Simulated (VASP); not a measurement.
Input of a VASP 6.6.1 run:

Contents of INCAR:

```
  ALGO = Normal
  EDIFF = 1E-7
  EDIFFG = -0.002
  ENCUT = 520
  GGA = PE
  IBRION = 2
  ISIF = 3
  ISMEAR = 0
  LASPH = T
  LCHARG = F
  LREAL = F
  LWAVE = F
  NELM = 100
  NSW = 80
  PREC = Accurate
  PSTRESS = 1125.0
  SIGMA = 0.1
```

File KPOINTS:

```
k-points
0
Gamma
  6 6 6
```

Contents of POSCAR:

```
CdO                                     
1.0
    2.6725588812      0.0000000000      0.0000000000
    0.0000000000      2.6725588812      0.0000000000
    0.0000000000      0.0000000000      2.6725588812
  Cd              O             
     1     1
Direct
     0.0000000000000000    0.0000000000000000    0.0000000000000000
     0.5000000000000000    0.5000000000000000    0.5000000000000000
```

Potentials or basis: VASP PAW PBE potentials, release 64 (Cd, O).

The run is started by

```sh
$ cat potpaw_PBE.64/Cd/POTCAR potpaw_PBE.64/O/POTCAR > POTCAR
$ mpirun -np 1 vasp_std > vasp.out
```

Question: Estimate the band gap on the k mesh.

Answer: None (metal or under the smearing width).

Question: Estimate the relaxed cell.

Answer: a = 2.608 Å, b = 2.608 Å, c = 2.608 Å, α = 90.00°, β = 90.00°, γ = 90.00°.

Question: What does it give for the space group after relaxing (to 0.05 Å)?

Answer: Pm-3m (No. 221).

Question: Predict the relaxed volume.

Answer: 8.87 Å³/atom.

Final structure:
```yaml
crystal:
  lattice:
    - [2.60833, 0.00000, 0.00000]
    - [0.00000, 2.60833, 0.00000]
    - [0.00000, 0.00000, 2.60833]
  atoms:
    - { symbol: Cd, position: [0.00000, 0.00000, 0.00000] }
    - { symbol: O, position: [0.50000, 0.50000, 0.50000] }
```

Caveat: the k mesh is coarse (spacing up to 0.39 Å⁻¹), so the values aren't converged; the cell is relaxed towards a set pressure, so the enthalpy falls and the energy may rise.

Time and hardware: the PBE cell relaxation behind this (2 atoms in its input) took 24 s of wall time on one MPI rank of Intel Xeon Platinum 8488C (Sapphire Rapids). The host was shared with other jobs, which can slow a run.
